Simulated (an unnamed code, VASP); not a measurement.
# CuO: VASP beside the unnamed code

The input INCAR:

```
SYSTEM = CuO
PREC = Accurate ; ENCUT = 520
EDIFF = 1E-6 ; ISMEAR = -1
SIGMA = 0.05 ; LREAL = .FALSE.
LASPH = .TRUE. ; NELM = 100
ALGO = Normal ; ISIF = 2
LWAVE = .FALSE. ; LCHARG = .FALSE.
GGA = PE ; NBANDS = 25
```

File KPOINTS:

```
regular mesh
0
G
  8 8 6
  0 0 0
```

Contents of POSCAR:

```
CuO
1.0
    3.3521935935      0.0000000000      0.0000000000
    0.0000000000      3.3521935935      0.0000000000
    0.0000000000      0.0000000000      4.1734888825
Cu O
2 2
Direct
    0.0000000000      0.5000000000      0.0000000000
    0.5000000000      0.0000000000      0.5000000000
    0.0000000000      0.0000000000      0.2500000000
    0.0000000000      0.0000000000      0.7500000000
```

input.yaml

```yaml
crystal:
  lattice:
    - [3.3521935935, 0.0, 0.0]
    - [0.0, 3.3521935935, 0.0]
    - [0.0, 0.0, 4.1734888825]
  atoms:
    - { symbol: Cu, position: [0.0, 0.5, 0.0] }
    - { symbol: Cu, position: [0.5, 0.0, 0.5] }
    - { symbol: O, position: [0.0, 0.0, 0.25] }
    - { symbol: O, position: [0.0, 0.0, 0.75] }
hamiltonian:
  xc: pbe
  pseudopotentials: { kind: paw }
kpoints:
  mp_grid: { grid: [8, 8, 6] }
scf:
  occupations: { method: fermi_dirac, width: 0.05 }
output:
  forces: true
  stress: true
  eigenvalues: true
  write_density: true
  write_potential: true
  elf: true
  volumetric_format: npy
```

Measurements of this composition are mostly on another form, of space group No. 15.

Alike in both runs: task single point; functional PBE; k mesh 8 × 8 × 6; occupations fermi-dirac, width 0.05 eV; no spin polarisation.

|  | VASP | unnamed code |
| --- | --- | --- |
| version | VASP 6.6.1 | unnamed code |
| potentials or method | VASP PAW PBE potentials, release 64 (Cu, O) | unnamed-code PAW |
| plane-wave cutoff (eV) | 520 | 420 |
| valence electrons in the cell | 34 | 50 |

The unnamed code gave:

```
gap on the k mesh at the Fermi level (eV)       : none
pressure (GPa)                                  : 5.3
largest component of the traceless stress (GPa) : 28.05
```

Problem. What did VASP give for the same quantities?

Solution. gap on the k mesh at the Fermi level (eV): none; pressure (GPa): 5.9; largest component of the traceless stress (GPa): 27.50.

A gap of «none» marks a metal or a gap that the smearing closes. With one functional, cell and mesh, what is left measures potentials, basis and numerics. The two sets of potentials don't hold the same shells in valence.

Caveats: the run has no spin polarisation; semilocal functionals often make such compounds metallic where correlation or magnetic order opens a gap, which also shifts bond lengths; the pressure holds a Pulay correction of +0.6 GPa for the finite cutoff (unnamed code).

Run times:

|  | VASP | unnamed code |
| --- | --- | --- |
| wall time | not given | 6 s |
| run on | 1 core | 2 threads |
| processor | Intel Xeon Platinum 8488C (Sapphire Rapids) | AMD EPYC (Zen 3) |
| launch command | `mpirun -np 1 vasp_std > vasp.out` | `dft run input.yaml --threads 2 --pin off --max-ram 5632MiB --backend cpu --events-out ev --progress --plain --runs-dir out` |

Each time is that of a single run on a shared host, so it is rough. A run may also have computed things that aren't shown. The unnamed code was a development build.
